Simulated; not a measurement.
GePd:

```
CELL_PARAMETERS angstrom
3.17167 0.00000 0.00000
0.00000 3.17167 0.00000
0.00000 0.00000 3.17167
ATOMIC_POSITIONS crystal
Ge 0.00000 0.00000 0.00000
Pd 0.50000 0.50000 0.50000
```

The cell was built by a generator and needn't be a form met in nature.

- Program: an electronic-structure code
- Task: relaxation of cell and atoms
- Functional: PBEsol0
- Potentials or basis: built-in PAW
- Cutoff: 420 eV (not typed: the program's choice for these potentials)
- k mesh: 4 × 4 × 4
- Occupations: fermi-dirac, width 0.05 eV
- Spin: no spin polarisation

At the start: volume 15.95 Å³/atom.

Q: Where does the relaxation end?

A: It ends after 8 steps and the volume is 14.67 Å³/atom (-8.1 %); space group Pm-3m (No. 221, to 0.05 Å).

Step by step:
| step | energy change (eV) | largest force (eV/Å) | volume (Å³) |
| --- | --- | --- | --- |
| 1 | 0.0000 | 0.0000 | 31.91 |
| 2 | -0.0348 | 0.0000 | 27.46 |
| 3 | -0.1035 | 0.0000 | 29.66 |
| 4 | -0.1058 | 0.0000 | 29.36 |
| 5 | -0.1059 | 0.0000 | 29.32 |
| 6 | -0.1029 | 0.0000 | 29.32 |
| 7 | -0.1029 | 0.0000 | 29.33 |
| 8 | -0.1029 | 0.0000 | 29.33 |

Final structure:
```yaml
crystal:
  lattice:
    - [3.08395, 0.00000, 0.00000]
    - [0.00000, 3.08395, 0.00000]
    - [0.00000, 0.00000, 3.08395]
  atoms:
    - { symbol: Ge, position: [0.00000, 0.00000, 0.00000] }
    - { symbol: Pd, position: [0.50000, 0.50000, 0.50000] }
```

Caveat: the k mesh is coarse (spacing up to 0.50 Å⁻¹), so the values aren't converged, least of all with exact exchange; the plane-wave basis is chosen anew once the cell has moved, so the energies of steps on either side of that aren't comparable; the PAW data sets come from PBE, with cores solved anew for the run's functional, which leaves a small shift of forces and pressure.

Run time: the PBEsol0 cell relaxation behind this (2 atoms in its input) took 84 s of wall time on one NVIDIA H100 GPU, with 2 threads of AMD EPYC 7R13 (Zen 3). The host was shared, so the time is rough. The program was a development build.
